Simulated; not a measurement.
input.yaml

```yaml
crystal:
  lattice:
    - [-1.5395481237, 1.5395481237, 1.5395481237]
    - [1.5395481237, -1.5395481237, 1.5395481237]
    - [1.5395481237, 1.5395481237, -1.5395481237]
  atoms:
    - { symbol: Ir, position: [0.0, 0.0, 0.0] }
hamiltonian:
  xc: revpbe
  pseudopotentials:
    kind: paw
    paw:
      Ir: "pseudopotentials/Ir.paw"
basis:
  ecutwfc: 420
  fft_grid_basis: typed
kpoints:
  mp_grid: { grid: [16, 16, 16], shift: [0, 0, 0] }
magnetization:
  spin_polarized: false
scf:
  occupations: { method: fermi_dirac, width: 0.1 }
  lower_state_search: "off"
output:
  stress: true
```

Terminal output

```
Engine: dft, aarch64-unknown-linux-gnu
Pseudopotentials: kind: paw
Pseudopotential: Ir, paw, valence charge 17, recommended cutoff 420 eV (normal) 
Functional definition: revPBE
  parameter kappa = 1.245
  parameter beta = 0.06672455060314922
  exchange = pbe_x(kappa = kappa, mu = beta*pi^2/3)
  correlation = pbe_c(beta = beta)
Crystal: 1 atoms, lattice volume = 14.596 Å³
Basis set: ecut = 420 eV, 321 PW (Γ)
Bands: 13, of which v1, the nominal top of the filled ones, is band 9 counted from 1 (8 counted from 0)
Symmetry: 48 space group operations
Space group: Im-3m (ITA 229), of the structure as read, at distance tolerance 2.4e-5 Å
k-points: 145 of 4096
Non-local potential: Ir, projectors of the file, l = 0: 3, l = 1: 2, l = 2: 2, l = 3: 1
PAW form: soft (Blöchl's): semilocal exchange-correlation on the pseudo side does not see the compensation charge
PAW frozen core: Ir, regenerated for the run's functional, and the local potential with it (the file was generated under x = pbe(κ = 0.804, μ = 0.2195149727645171), c = pbe(β = 0.06672455060314922))
PAW one-centre angular grid: Ir, 590 points (default); XC on 64 Gauss nodes
Initial density: superposition of atomic densities (neutral atoms: chi_scale 0, normalization atom), corrected by the library's trained network
Initial wavefunctions: pseudopotential atomic-orbital guess
Functional: x = revpbe(κ = 1.245, μ = 0.2195149727645171), c = pbe(β = 0.06672455060314922)
SCF iter   1: F=—  HF=-11944.264223 eV  |F-HF|=—  |Δ(HF+E_count)|=         —  Δρ=6.02e-3  dr2=2.55e-3  ethr=1.77e-3  ⟨swp⟩=5.0  Hψ=9531  notcnv=0
SCF iter   2: F=—  HF=-11944.264363 eV  |F-HF|=—  |Δ(HF+E_count)|=   1.40e-4  Δρ=2.57e-3  dr2=1.95e-4  ethr=1.50e-5  ⟨swp⟩=2.4  Hψ=3743  notcnv=0
SCF iter   3: F=—  HF=-11944.264605 eV  |F-HF|=—  |Δ(HF+E_count)|=   2.42e-4  Δρ=1.29e-3  dr2=4.36e-5  ethr=1.14e-6  ⟨swp⟩=2.2  Hψ=2691  notcnv=0
SCF iter   4: F=—  HF=-11944.264697 eV  |F-HF|=—  |Δ(HF+E_count)|=   9.22e-5  Δρ=4.33e-5  dr2=8.16e-8  ethr=2.56e-7  ⟨swp⟩=2.1  Hψ=2543  notcnv=0
iter 5 did not close the SCF: its close was put off for the readings that it lacked (scf_convergence_deferred on its scf_iter line)
SCF iter   5: F=-11944.264697 eV  HF=-11944.264697 eV  |F-HF|=3.29e-10  |Δ(HF+E_count)|=   7.79e-8  Δρ=8.82e-6  dr2=1.96e-9  ethr=4.80e-10  ⟨swp⟩=2.1  Hψ=3170  notcnv=0
SCF iter   6: F=-11944.264697 eV  HF=-11944.264697 eV  |F-HF|=4.18e-11  |Δ(HF+E_count)|=  5.15e-10  Δρ=6.94e-7  dr2=5.09e-11  ethr=1.15e-11  ⟨swp⟩=1.0  Hψ=5649  notcnv=0
SCF 1 converged in 6 iterations: F = -11944.264697 eV  dr2 = 5.09e-11
SCF converged after 6 iterations
Free energy (F): -11944.264697 eV
Harris-Foulkes:  -11944.264697 eV  (|F-HF|=4.18e-11)
Internal energy: -11944.190004 eV  (E = F + TS)
E sigma→0 (E₀):  -11944.227351 eV
Entropy (-TS):   -0.074693 eV (-74.693 meV/atom)
Fermi energy:    24.647710 eV
--- Per-component energies (eV) ---
  E_band       = -93.192379
  E_kinetic    = 624.150158
  E_local      = -1102.682303  (includes V_loc(G=0)·N_el)
  E_nonlocal   = 72.806771
  E_hartree    = 422.051069
  E_xc         = -268.017299
  E_vxc        = -299.853381  (∫ρ·V_xc dr)
  E_paw        = -9233.204782  (= ΣΔE_a)
  E_vpaw       = -231.716105  (= ΣTr[D̂ρ^β])
  E_aug_tail   = 0.000064  (compensation charges beyond the density's cutoff)
  E_ewald      = -2459.270488
  E_core_change = -0.023195  (= ΣΔE_core)
  E_smearing   = -0.074693  (= −TS)
  E_closure    = 0.000000  (closes the sum)
  Σ components = -11944.264697   (vs F -11944.264697, Δ=0.00e0)
--- Stress (GPa, compression-positive) ---
       13.448480       0.000000      -0.000000
        0.000000      13.448480       0.000000
        0.000000      -0.000000      13.448480
  P = ⅓ Tr σ = 13.4485 GPa (134.485 kbar)
```

Time and hardware: the revPBE equation of state behind this took 0.85 s (wall time) on 2 threads (processor not recorded). The program was a development build.
